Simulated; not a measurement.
Computed with DFT PBE, scalar-relativistic, plane waves, PAW. Settings: cutoff 420 eV, Γ-centred meshes spaced at most about 0.3 Å⁻¹, and about 0.25 Å⁻¹ or finer for metals (2π included), Gaussian smearing. No spin polarisation.

Temperature and zero-point effects are left out.

Question: Which of these relaxed structures of HfZrGe4 is the lowest in energy?
A. Space group P6/mmm (No. 191), hexagonal, a = 4.392 Å, c = 6.901 Å. Zr has 12 Ge at 3.08 Å and 2 Hf at 3.45 Å; Hf is surrounded by 12 Ge at 3.06 Å and 2 Zr at 3.45 Å; Ge has 3 Ge at 2.54 Å, 3 Hf at 3.06 Å and 3 Zr at 3.08 Å.
B. Space group F-43m (No. 216), cubic, a = 7.672 Å. Around Zr lie 12 Ge at 3.18 Å and 4 Hf at 3.32 Å; around Hf lie 12 Ge at 3.18 Å and 4 Zr at 3.32 Å; Ge has 6 Ge at 2.71–2.72 Å, 3 Hf at 3.18 Å and 3 Zr at 3.18 Å.

Answer: A. The other, B, lies 96 meV/atom higher. Counting Ge atoms around Hf and Zr (those within 1.25 times the shortest such distance or 1.15 times the sum of covalent radii, 1.27 where that leaves under three): A has Hf 12, Zr 12; B has Hf 12, Zr 12. A holds Ge–Ge nets (shortest 2.54 Å); in B the shortest Ge–Ge distance is 2.71 Å, near bonding range too. Both come from invented guesses.

Spin–orbit coupling, which can matter for Hf, is left out. Cells relaxed within their symmetry can be saddle points. Some types were kept out of the candidates beforehand, so the set may lack a known form.
